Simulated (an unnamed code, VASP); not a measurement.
# CsI in VASP and in the unnamed code

Contents of INCAR:

```
PREC = Accurate
ENCUT = 520
EDIFF = 1E-8
ISMEAR = -1
SIGMA = 0.05
LREAL = F
LASPH = T
NELM = 100
ALGO = Fast
ISIF = 2
LWAVE = F
LCHARG = F
GGA = PE
LEFG = T
NBANDS = 15
```

KPOINTS

```
Automatic mesh
0
Gamma
  9 9 9
```

Contents of POSCAR:

```
CsI
1.0
    0.0000000000      3.9271011332      3.9271011332
    3.9271011332      0.0000000000      3.9271011332
    3.9271011332      3.9271011332      0.0000000000
Cs I
1 1
Direct
    0.0000000000      0.0000000000      0.0000000000
    0.5058806736      0.5058806736      0.5058806736
```

Input for the unnamed code:

```yaml
crystal:
  lattice:
    - [0.0, 3.9271011332, 3.9271011332]
    - [3.9271011332, 0.0, 3.9271011332]
    - [3.9271011332, 3.9271011332, 0.0]
  atoms:
    - { symbol: Cs, position: [0.0, 0.0, 0.0] }
    - { symbol: I, position: [0.5058806736, 0.5058806736, 0.5058806736] }
kpoints:
  mp_grid: { grid: [9, 9, 9] }
scf:
  occupations: { method: fermi_dirac, width: 0.05 }
hamiltonian:
  xc: pbe
  pseudopotentials: { kind: all_electron, datasets: crystal }
output:
  forces: true
  stress: true
  eigenvalues: true
  efg: { contact_densities: true }
```

Alike in both runs: task electric field gradients; functional PBE; k mesh 9 × 9 × 9; occupations fermi-dirac, width 0.05 eV; no spin polarisation.

```csv
,VASP,unnamed code
version,VASP 6.6.1,unnamed code
potentials or method,"VASP PAW PBE potentials, release 64 (Cs_sv, I)","all-electron PAW with datasets made for the crystal, scalar-relativistic"
plane-wave cutoff (eV),520,see its input
```

```tsv
	VASP	unnamed code	unnamed code less VASP
gap on the k mesh at the Fermi level (eV)	3.86	3.87	+0.009
pressure (GPa)	0.0	0.0	-0.02
rms of the force components (eV/Å)	0.033	0.032	-0.0005
Vzz of the field gradient on the site that differs most (V/Å²)	0.1	0.0	-0.01
```

Atom by atom the forces differ by 0.001 eV/Å (rms over components). The unnamed code ran all-electron here, so the differences hold the error of VASP's frozen core and of both bases. The unnamed code warned: «gradients_without_spin_orbit».

Caveats: spin-orbit coupling is left out, which moves the levels of the heavy elements; an odd mesh through Γ misses points on the zone boundary, where band edges often lie.

Time and hardware:

- unnamed code: 15 s of wall time on 1 thread of an Arm Neoverse V2, started by `dft run input.yaml --threads 1 --pin off --max-ram 2048MiB --backend cpu --events-out ev --progress --plain --runs-dir out`.

Each run was timed once on a shared host, so it is rough. A run may also have computed things that aren't shown. The unnamed code was a development build. These times show the scale of the cost.
